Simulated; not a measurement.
AlCu:

```
CELL_PARAMETERS angstrom
0.00000 2.25677 2.25677
2.25677 0.00000 2.25677
2.25677 2.25677 0.00000
ATOMIC_POSITIONS crystal
Al 0.75000 0.75000 0.75000
Cu 0.00000 0.00000 0.00000
```

The cell was built by a generator and needn't be a form met in nature.

Base run:

| Quantity | Value |
| --- | --- |
| Program | unnamed code |
| Functional | PBEsol |
| Potentials or basis | built-in PAW |
| Cutoff | 420 eV (not typed: the program's choice for these potentials) |
| k mesh | 10 × 10 × 10 |
| Occupations | fermi-dirac, width 0.05 eV |
| Spin | no spin polarisation |

Its results: band gap on the k mesh none (metal or under the smearing width); pressure 108.4 GPa.

After a change of settings the same cell gave: band gap on the k mesh none (metal or under the smearing width); pressure 114.6 GPa. Which change was it?
A. functional from PBEsol to PBE
B. functional from PBEsol to LDA; hubbard terms from none to Cu d U = 3 eV; hubbard projectors from none to ortho-atomic (the default)
C. functional from PBEsol to LDA
D. functional from PBEsol to r2SCAN; cutoff from 420 eV (not typed: the program's choice for these potentials) to 500 eV (not typed: the program's choice for these potentials)

A.

PBE binds less tightly than PBEsol, so the same cell stands under more pressure.

Caveats: the pressure on the cell as given is tens of GPa (some runs); the PAW data sets come from PBE, with cores solved anew for the run's functional, which leaves a small shift of forces and pressure (some runs); the cell as given lies far from equilibrium (some runs).

Time and hardware: 10 timed runs behind this (inputs of 2 atoms) took 1.1 to 4.2 s of wall time each (median 2.6 s), on 2 threads of Arm Neoverse V2. Among them: PBE single point, 1.1 s; PBEsol band structure, 2.4 s; r2SCAN band structure, 4.2 s. Launch command: `dft run input.yaml --threads 2 --pin off --max-ram 5632MiB --backend cpu --events-out ev --progress --plain --runs-dir out`. Each time covers all that its run computed. The hosts were shared, and the program was a development build.
